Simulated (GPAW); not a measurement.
Runs of GPAW 26.7.0 on AlCl. It takes space group Fm-3m (No. 225, cubic). The conventional cell has a = 5.697 Å, b = 5.697 Å, c = 5.697 Å, α = 90.00°, β = 90.00°, γ = 90.00°. Al (site symmetry m-3m) is surrounded by 6 Cl at 2.85 Å. Around Cl (site symmetry m-3m) lie 6 Al at 2.85 Å. The cell was built by a generator and needn't be a form met in nature.

```tsv
level	potentials or basis	eigensolver	gap on the mesh (eV)	pressure (GPa)	relaxed volume (Å³/atom)
BLYP	PAW data sets generated in the run's folder for this functional, pw	davidson	(a)	0.0	31.57
revPBE	the program's PAW data sets (release 1.2.1) made for this functional, pw	-	0.91	0.0	29.64
PBEsol	PAW data sets generated in the run's folder for this functional, pw	-	0.01	0.0	25.87
LDA	the program's PAW data sets (release 1.2.1) made for this functional, pw	-	(c)	0.1	24.78
RPBE	the program's PAW data sets (release 1.2.1) made for this functional, pw	-	(b)	0.0	30.21
```

Alike in all rows: task relaxation of cell and atoms; no spin polarisation; cell relaxed; k mesh 8 × 8 × 8; cutoff (eV) 600; smearing fermi-dirac 0.05 eV.

Estimate the missing entries.

(a) 1.37; (b) 1.03; (c) 0.20.

Caveats: the real-space grid changes only in steps as the cell moves; the volume moved by over 15 % at a fixed basis, so the end points are rough (some runs).

A k mesh can miss the band edges.

Runs at the PBE level aren't shown here.

Wall time of the runs with 2 atoms in the input: LDA cell relaxation, 37 s; PBEsol cell relaxation, 54 s; revPBE cell relaxation, 66 s; RPBE cell relaxation, 67 s; BLYP cell relaxation, 72 s. They ran on one thread of Arm Neoverse V1. The times give a sense of scale, and aren't a controlled comparison. The hosts were shared with other jobs.
